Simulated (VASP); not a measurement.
# ScAl₃: band structure

ScAl₃, Pm-3m (no. 221), 4 atoms in the cell. PBEsol; PAW potentials Sc_sv, Al (PBE set).

What the run is for: bands; Route: KPOINTS_OPT.

## Input

INCAR:
```
SYSTEM = ScAl3
GGA      = PS             ! functional
ISMEAR   = -1             ! smearing method
SIGMA    = 0.02           ! smearing width, eV
LWAVE    = .False.        ! write WAVECAR
LCHARG   = .False.        ! write CHGCAR
NBANDS   = 37             ! bands
PREC     = Accurate       ! precision mode
LASPH    = .True.         ! aspherical terms in the spheres
LREAL    = .False.        ! projectors in reciprocal space
ALGO     = Normal         ! electronic algorithm
EDIFF    = 1E-7           ! SCF threshold, eV
NELM     = 120            ! most SCF steps
GGA_COMPAT= .False.      
ENCUT    = 480            ! plane-wave cutoff, eV
LMAXMIX  = 4              ! l up to which the mixer works
```

KPOINTS:
```
Automatic mesh
0
Gamma
  11 11 11
  0 0 0
```

KPOINTS_OPT:
```
path GXMGRX,MR
12
line-mode
reciprocal
 0.0000000000  0.0000000000  0.0000000000  G
 0.0000000000  0.5000000000  0.0000000000  X

 0.0000000000  0.5000000000  0.0000000000  X
 0.5000000000  0.5000000000  0.0000000000  M

 0.5000000000  0.5000000000  0.0000000000  M
 0.0000000000  0.0000000000  0.0000000000  G

 0.0000000000  0.0000000000  0.0000000000  G
 0.5000000000  0.5000000000  0.5000000000  R

 0.5000000000  0.5000000000  0.5000000000  R
 0.0000000000  0.5000000000  0.0000000000  X

 0.5000000000  0.5000000000  0.0000000000  M
 0.5000000000  0.5000000000  0.5000000000  R
```

POSCAR:
```
ScAl3
1.0
    4.0878065700      0.0000000000      0.0000000000
    0.0000000000      4.0878065700      0.0000000000
    0.0000000000      0.0000000000      4.0878065700
Sc Al
1 3
Direct
    0.0000000000      0.0000000000      0.0000000000
    0.5000000000      0.5000000000      0.0000000000
    0.0000000000      0.5000000000      0.5000000000
    0.5000000000      0.0000000000      0.5000000000
```

Commands:
```
cat potpaw_PBE.64/Sc_sv/POTCAR potpaw_PBE.64/Al/POTCAR > POTCAR
mpirun -np 1 vasp_std > vasp.out
```

## Result

- Smallest gap over path and mesh (eV): 0.000
- Fermi level (eV): 7.182

VASP 6.6.1 took 85 s on 1 core (Intel Xeon 6975P-C (Granite Rapids)), a shared host.
